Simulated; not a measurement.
## Bands of Au2S

```
CELL_PARAMETERS angstrom
0.00000 3.10860 3.10860
3.10860 0.00000 3.10860
3.10860 3.10860 0.00000
ATOMIC_POSITIONS crystal
S 0.00000 0.00000 0.00000
Au 0.25000 0.25000 0.25000
Au 0.75000 0.75000 0.75000
```

Atom numbers follow the list: S1, Au2, Au3.

The cell was built from the fluorite type and relaxed in the same program, and has space group Fm-3m; it needn't be a known or the stable phase.

Spin–orbit coupling is left out, though it moves levels of the heavy atoms by tenths of an eV or more.

Computed with DFT, PBE, all-electron LAPW, scalar-relativistic.

Settings: a Γ-centred 13×13×13 k mesh, Fermi–Dirac smearing of 0.05 eV, basis error target 0.5 meV/atom, no spin polarisation.

Points in fractions of the reciprocal vectors of this cell: Γ (0, 0, 0), X (0.5, 0, 0.5), U (0.625, 0.25, 0.625), K (0.375, 0.375, 0.75), L (0.5, 0.5, 0.5), W (0.5, 0.25, 0.75). The path joins them by straight lines in the order Γ–X–U–K–Γ–L–W–X; legs that retrace an earlier one aren't tabulated. Energies are in eV from the Fermi level.

Task: Metal or insulator at this level of theory?

Result: No gap opens: metallic or semimetallic.

Task: Tabulate bands 46 to 53, counted from the lowest band of the run, along the path.

Result: 
```csv
k (1/Å),point,band 46,band 47,band 48,band 49,band 50,band 51,band 52,band 53
0.00,Γ,-2.70,-1.84,-1.84,0.16,0.16,0.16,3.88,3.88
0.25,,-2.50,-2.34,-1.85,-0.08,-0.08,0.18,2.73,4.21
0.51,,-2.62,-2.09,-1.86,-0.80,-0.80,0.57,1.95,5.21
0.76,,-2.58,-1.88,-1.84,-1.71,-1.71,1.54,1.62,5.03
1.01,X,-2.56,-2.23,-2.23,-1.89,-1.69,1.53,2.32,4.13
1.10,,-2.58,-2.33,-2.33,-1.79,-1.68,1.59,2.42,4.10
1.19,,-2.63,-2.57,-2.52,-1.67,-1.62,1.67,2.75,4.00
1.28,,-2.85,-2.73,-2.72,-1.64,-1.43,1.67,3.31,3.85
1.37,U,-3.02,-2.96,-2.83,-1.59,-1.24,1.60,3.66,3.95
1.52,,-3.11,-3.01,-2.91,-1.57,-1.28,1.85,3.41,4.35
1.68,,-3.15,-3.02,-2.96,-1.55,-1.37,2.19,3.17,4.71
1.83,,-3.11,-3.01,-2.91,-1.57,-1.28,1.85,3.41,4.35
1.99,K,-3.02,-2.96,-2.83,-1.59,-1.24,1.60,3.66,3.95
2.25,,-3.13,-3.12,-2.57,-1.38,-0.69,1.09,3.04,4.49
2.52,,-2.88,-2.70,-2.16,-0.97,-0.24,0.34,2.54,4.27
2.79,,-2.46,-2.24,-2.02,-0.18,0.06,0.07,2.66,4.13
3.06,Γ,-2.70,-1.84,-1.84,0.16,0.16,0.16,3.88,3.88
3.28,,-2.55,-2.04,-2.04,-0.04,0.08,0.08,2.81,4.26
3.50,,-2.52,-2.52,-2.23,-0.79,-0.05,-0.05,2.63,5.02
3.72,,-3.08,-3.08,-2.73,-0.99,-0.12,-0.12,3.39,5.55
3.93,L,-3.50,-3.50,-3.15,-0.91,-0.14,-0.14,3.94,5.67
4.11,,-3.38,-3.28,-3.04,-1.12,-0.33,0.25,3.85,5.05
4.29,,-3.17,-3.08,-2.96,-1.39,-0.82,1.10,3.50,4.70
4.47,,-3.15,-3.02,-2.96,-1.55,-1.37,2.19,3.17,4.71
4.65,W,-3.12,-3.09,-2.91,-1.59,-1.59,3.06,3.06,4.27
4.77,,-3.20,-2.89,-2.82,-1.62,-1.59,2.55,3.51,3.64
4.90,,-2.87,-2.69,-2.58,-1.65,-1.64,2.05,2.96,3.85
5.03,,-2.60,-2.48,-2.33,-1.76,-1.68,1.67,2.49,4.06
5.15,X,-2.56,-2.23,-2.23,-1.89,-1.69,1.53,2.32,4.13
```

Run time: the run behind this (3 atoms in its input) needed 91 s (wall time) on one thread (processor not recorded). The program was a development build.
